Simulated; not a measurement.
Computed with DFT PBE, scalar-relativistic, plane waves, PAW. All cells share a 420 eV cutoff and Γ-centred k meshes spaced about 0.3 Å⁻¹ or finer (0.25 for metals, 2π included). No spin polarisation.

All energies are static (0 K, no zero-point motion).

Two forms of Ca₃Yb were relaxed alike.

A.

```
CELL_PARAMETERS angstrom
5.46869 0.00000 0.00000
0.00000 5.46869 0.00000
0.00000 0.00000 5.46869
ATOMIC_POSITIONS crystal
Ca 0.00000 0.00000 0.50000
Ca 0.00000 0.50000 0.00000
Ca 0.50000 0.00000 0.00000
Yb 0.50000 0.50000 0.50000
```

B.

```
CELL_PARAMETERS angstrom
3.85202 0.00000 0.00000
-1.92601 3.33595 0.00000
0.00000 0.00000 12.73496
ATOMIC_POSITIONS crystal
Ca 0.00000 0.00000 0.00000
Ca 0.66667 0.33333 0.74687
Ca 0.66667 0.33333 0.25313
Yb 0.00000 0.00000 0.50000
```

Question: Which form is favoured at zero pressure, and by what margin per atom?

Answer: B is lower, by 8 meV/atom. A has the Cu3Au (L1_2) type, space group Pm-3m (No. 221), 40.9 Å³/atom and no gap on its mesh; B has Ca and Yb ordered on hcp sites, space group P-6m2 (No. 187), 40.9 Å³/atom and no gap. In A, around Ca lie 4 Yb at 3.87 Å and 8 Ca at 3.87 Å; Yb has 12 Ca at 3.87 Å. In B, around Ca on a site of symmetry -6m2 lie 12 Ca at 3.85–3.92 Å; Ca on a site of symmetry 3m is surrounded by 3 Yb at 3.85 Å and 9 Ca at 3.85–3.92 Å; Yb is surrounded by 6 Ca at 3.85 Å and 6 Yb at 3.85 Å. Both come from trial cells of a structure search.

The k mesh leaves some 4 meV/atom of noise in the energy of each metallic cell. The 4f shell of Yb is treated without a Hubbard U. Trial moments fell under 0.15 μB along the way in Pm-3m and P-6m2; another start might hold them. With atoms moved at random, B came back. A had no clear such test and can be a saddle point.

Wall-clock times, where recorded: PBE single point (2 runs, 4 atoms), 24 to 51 s each on one thread; PBE cell relaxation (2 runs, 4 atoms), 76 s to 1.8 min each on one thread; PBE phonon run, 5.8 min on 3 threads. They ran on Arm Neoverse V2. Launch command of the longest: `dft run input.yaml --threads 3 --pin off --max-ram 7680MiB --backend cpu --events-out ev --progress --plain --runs-dir out`. Each time covers all that its run computed. The hosts were shared with other jobs. The program was a development build.
